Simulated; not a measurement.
The system is IrSe2.

```
CELL_PARAMETERS angstrom
3.12178 3.12178 6.24356
3.12178 -3.12178 0.00000
3.12178 3.12178 0.00000
ATOMIC_POSITIONS crystal
Ir 0.00000 0.00000 0.00000
Ir 0.50000 0.50000 0.00000
Se 0.25000 0.00000 0.25000
Se 0.75000 0.50000 0.25000
Se 0.75000 0.00000 0.75000
Se 0.25000 0.50000 0.75000
```

The cell comes from a database or a generator and needn't be the stable form of this composition.

The cell isn't the ideal one: another cell of the same crystal, with 6 atoms.

Base run:

| Quantity | Value |
| --- | --- |
| Program | unnamed code |
| Functional | PBE |
| Potentials or basis | built-in PAW |
| Cutoff | 420 eV (not typed: the program's choice for these potentials) |
| k mesh | 5 × 5 × 5 |
| Occupations | gaussian, width 0.05 eV |
| Spin | collinear spin, ferrimagnetic start |
| Starting moments | [0.6, -0.3, 0.0, 0.0, 0.0, 0.0] μB |
| Hubbard terms | Ir d U = 3 eV |

Its results: band gap on the k mesh none (metal or under the smearing width); pressure -5.5 GPa; net moment 0.08 μB per cell; site moments Ir +0.03; Se +0.00 μB.

Question: The run is repeated on the same cell with these changes: hubbard terms from Ir d U = 3 eV to Ir d U = 6 eV. What comes out?

Answer: Band gap on the k mesh none (metal or under the smearing width); pressure -5.3 GPa; net moment 0.35 μB per cell; site moments Ir +0.28, +0.06; Se -0.01 μB.

Caveats: the magnetic or orbital state may not be the lowest; the starting moments weren't kept.

Time and hardware: of two timed runs behind this (PBE+U single point; inputs of 6 atoms), the shorter took 91 s of wall time and the longer 3.1 min, on 2 threads of Arm Neoverse V1. Launch command: `dft run input.yaml --threads 2 --pin off --max-ram 5632MiB --backend cpu --events-out ev --progress --plain --runs-dir out`. The hosts were shared with other jobs. The program was a development build.
